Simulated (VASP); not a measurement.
TcS2:

```xyz
3
Lattice="1.8329 1.0582 5.5416 -1.8329 1.0582 5.5416 0.0000 -2.1165 5.5416" Properties=species:S:1:pos:R:3 pbc="T T T"
Tc    0.0000    0.0000    0.0000
S     0.0000    0.0000    4.1894
S     0.0000    0.0000   12.4353
```

The cell was built by a generator and needn't be a form met in nature.

```yaml
Program: VASP 6.6.1
Task: relaxation of cell and atoms
Functional: PBEsol
Potentials_or_basis: VASP PAW PBE potentials, release 64 (Tc_pv, S)
Cutoff: 600 eV
k_mesh: 9 × 9 × 9
Occupations: fermi-dirac, width 0.05 eV
Spin: no spin polarisation
```

At the start: pressure -17.0 GPa; volume 21.50 Å³/atom.

Task: Where does the relaxation end?

Result: Over 18 steps the energy falls by 392.4 meV/atom and the volume is 16.35 Å³/atom (-23.9 %); space group R-3m (No. 166, to 0.05 Å).

Step by step:
| step | energy change (eV) | largest force (eV/Å) | pressure (GPa) | volume (Å³) |
| --- | --- | --- | --- | --- |
| 1 | 0.0000 | 1.4061 | -17.00 | 64.49 |
| 2 | 0.5765 | 5.3939 | 47.61 | 45.34 |
| 3 | -0.7364 | 0.6506 | -0.42 | 55.02 |
| 4 | -0.7379 | 0.7370 | 0.36 | 54.75 |
| 5 | -0.7380 | 0.7972 | 0.89 | 54.56 |
| 6 | -0.8855 | 0.6531 | 0.35 | 53.90 |
| 7 | -1.1364 | 0.0516 | -3.45 | 51.36 |
| 8 | -1.1438 | 0.6835 | -5.21 | 50.13 |
| 9 | -1.1515 | 0.2668 | -4.20 | 50.92 |
| 10 | -1.0447 | 0.8160 | 12.41 | 45.45 |
| 11 | -1.1769 | 0.0588 | 0.03 | 49.17 |
| 12 | -1.1769 | 0.0696 | 0.17 | 49.12 |
| 13 | -1.1769 | 0.0762 | 0.25 | 49.08 |
| 14 | -1.1769 | 0.0387 | -0.10 | 48.94 |
| 15 | -1.1772 | 0.0230 | 0.05 | 49.02 |
| 16 | -1.1772 | 0.0238 | 0.11 | 49.02 |
| 17 | -1.1772 | 0.0128 | -0.28 | 49.13 |
| 18 | -1.1772 | 0.0098 | -0.01 | 49.06 |

Final structure:
```yaml
crystal:
  lattice:
    - [1.51217, 0.87305, 6.19372]
    - [-1.51217, 0.87305, 6.19372]
    - [0.00000, -1.74610, 6.19372]
  atoms:
    - { symbol: Tc, position: [0.00000, 0.00000, 0.00000] }
    - { symbol: S, position: [0.24557, 0.24557, 0.24557] }
    - { symbol: S, position: [0.75443, 0.75443, 0.75443] }
```

Caveat: the volume moved by over 15 % at a fixed basis, so the end points are rough; the PAW data sets were made with another functional, which shifts forces and pressure a little.

The PBEsol cell relaxation behind this (3 atoms in its input) took 21 min of wall time on one MPI rank of Intel Xeon Platinum 8488C (Sapphire Rapids). Command: `mpirun -np 1 vasp_std > vasp.out`. The host was shared, so the time is rough.
